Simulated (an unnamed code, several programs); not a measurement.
Energy against volume for LaScN2, ordered on the wurtzite lattice (Pmn2_1) with 8 atoms a cell, at fixed shape and fractional coordinates, computed by several methods (PBE and r2SCAN, where shown, with plane waves in the unnamed code); the cell shown is that of r2SCAN. With free coordinates or axes held, a curve is too stiff, and on another method's shape its minimum isn't the method's own volume. It is orthorhombic, Pmn2_1 (No. 31); a = 3.755 Å, b = 6.767 Å, c = 5.504 Å in the conventional setting, 17.48 Å³ an atom. Sc has 4 N at 2.09–2.17 Å; La has 4 N at 2.38–2.56 Å; N has 3 Sc at 2.09–2.17 Å and 1 La at 2.47 Å; N has 1 Sc at 2.12 Å and 3 La at 2.38–2.56 Å. The calculation is spin-unpolarised, and the structure need not be a phase that has been made. Energies count from each curve's lowest point; fits are third-order Birch-Murnaghan.

```cif
data_structure
_symmetry_space_group_name_H-M 'P 1'
_symmetry_Int_Tables_number 1
_cell_length_a 3.7550
_cell_length_b 6.7674
_cell_length_c 5.5036
_cell_angle_alpha 90.000
_cell_angle_beta 90.000
_cell_angle_gamma 90.000
_cell_volume 139.86
loop_
_atom_site_label
_atom_site_type_symbol
_atom_site_fract_x
_atom_site_fract_y
_atom_site_fract_z
_atom_site_occupancy
Sc1 Sc 0.00000 0.08500 0.02505 1
La1 La 0.50000 0.61117 0.01953 1
Sc2 Sc 0.50000 0.91500 0.52505 1
La2 La 0.00000 0.38883 0.51953 1
N1 N 0.00000 0.03917 0.65036 1
N2 N 0.50000 0.60203 0.55506 1
N3 N 0.50000 0.96083 0.15036 1
N4 N 0.00000 0.39797 0.05506 1
```

light PBE (260 eV, its own mesh), on the shape of the cell shown:
```csv
V (Å³/atom),E (meV/atom)
16.084,59.19
16.783,16.20
17.482,1.25
18.181,0.00
18.881,21.76
19.580,57.11
```
The points scatter about a smooth fit, as a low cutoff and a light mesh can make them, so no fit is quoted.

PBE, on the shape of its own relaxed cell:
```tsv
V (Å³/atom)	E (meV/atom)
16.588	25.69
17.118	6.08
17.647	0.00
18.177	5.54
18.706	21.15
```
V₀ = 17.65 Å³ an atom and B₀ = 117 GPa.

Question: r2SCAN, on the shape of its own relaxed cell, gives
```tsv
V (Å³/atom)	E (meV/atom)
16.433	27.04
16.958	6.43
17.482	0.00
18.007	5.82
18.531	22.21
```
What equilibrium volume and bulk modulus follow?

Answer: V₀ = 17.48 Å³ an atom and B₀ = 124 GPa.

Wall time of the runs with 8 atoms in the input, where recorded: PBE single point (11 runs), 1.5 to 9.7 s each; r2SCAN single point (5 runs), 23 to 27 s each. They ran on 2 threads of Arm Neoverse V2. Launch command: `dft run input.yaml --threads 2 --pin off --max-ram 3686MiB --backend cpu --events-out ev --progress --plain --runs-dir out`. This isn't a like-for-like benchmark. The hosts were shared, and the unnamed code was a development build.
